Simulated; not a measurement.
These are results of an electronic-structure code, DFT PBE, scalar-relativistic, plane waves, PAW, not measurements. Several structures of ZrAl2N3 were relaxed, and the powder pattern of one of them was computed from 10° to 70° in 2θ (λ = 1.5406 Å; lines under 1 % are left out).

Cu Kα1 powder pattern (kinematic, no thermal factors).
2θ (°) (relative intensity): 11.18 (19), 16.80 (29), 22.46 (3), 28.18 (3), 33.97 (16), 34.79 (17), 35.26 (8), 36.65 (9), 38.87 (100), 41.81 (3), 45.35 (6), 45.85 (1), 49.41 (41), 51.98 (2), 53.92 (1), 58.81 (3), 62.37 (22), 62.68 (1), 63.59 (1), 64.07 (21), 65.10 (5), 69.80 (2)

Question: Which structure gives it?
A.

```cif
data_structure
_symmetry_space_group_name_H-M 'I4/mmm'
_symmetry_Int_Tables_number 139
_cell_length_a 3.0717
_cell_length_b 3.0717
_cell_length_c 12.8455
_cell_angle_alpha 90.000
_cell_angle_beta 90.000
_cell_angle_gamma 90.000
_cell_volume 121.20
loop_
_atom_site_label
_atom_site_type_symbol
_atom_site_symmetry_multiplicity
_atom_site_Wyckoff_symbol
_atom_site_fract_x
_atom_site_fract_y
_atom_site_fract_z
_atom_site_occupancy
Zr1 Zr 2 a 0.00000 0.00000 0.00000 1
Al1 Al 4 e 0.50000 0.50000 0.17200 1
N1 N 4 e 0.50000 0.50000 0.32387 1
N2 N 2 b 0.50000 0.50000 0.00000 1
```

B.

```cif
data_structure
_symmetry_space_group_name_H-M 'P-6m2'
_symmetry_Int_Tables_number 187
_cell_length_a 2.9752
_cell_length_b 2.9752
_cell_length_c 15.8210
_cell_angle_alpha 90.000
_cell_angle_beta 90.000
_cell_angle_gamma 120.000
_cell_volume 121.28
loop_
_atom_site_label
_atom_site_type_symbol
_atom_site_symmetry_multiplicity
_atom_site_Wyckoff_symbol
_atom_site_fract_x
_atom_site_fract_y
_atom_site_fract_z
_atom_site_occupancy
Zr1 Zr 2 i 0.66667 0.33333 0.16926 1
Al1 Al 1 c 0.33333 0.66667 0.00000 1
Al2 Al 2 h 0.33333 0.66667 0.33915 1
Al3 Al 1 f 0.66667 0.33333 0.50000 1
N1 N 2 g 0.00000 0.00000 0.92295 1
N2 N 2 g 0.00000 0.00000 0.26208 1
N3 N 2 g 0.00000 0.00000 0.58017 1
```

C.

```cif
data_structure
_symmetry_space_group_name_H-M 'P-3m1'
_symmetry_Int_Tables_number 164
_cell_length_a 2.9934
_cell_length_b 2.9934
_cell_length_c 7.5430
_cell_angle_alpha 90.000
_cell_angle_beta 90.000
_cell_angle_gamma 120.000
_cell_volume 58.53
loop_
_atom_site_label
_atom_site_type_symbol
_atom_site_symmetry_multiplicity
_atom_site_Wyckoff_symbol
_atom_site_fract_x
_atom_site_fract_y
_atom_site_fract_z
_atom_site_occupancy
Zr1 Zr 1 b 0.00000 0.00000 0.50000 1
Al1 Al 2 d 0.66667 0.33333 0.84422 1
N1 N 1 a 0.00000 0.00000 0.00000 1
N2 N 2 d 0.66667 0.33333 0.30397 1
```

Answer: B. Its strongest line, at 2θ = 38.87°, has d = λ/(2 sin θ) = 2.315 Å and is the (1 0 3) reflection of the conventional P-6m2 cell with a = 2.975 Å, c = 15.821 Å. The others have their strongest lines at 36.0° (A); 42.3° (C).

The cells needn't be stable.
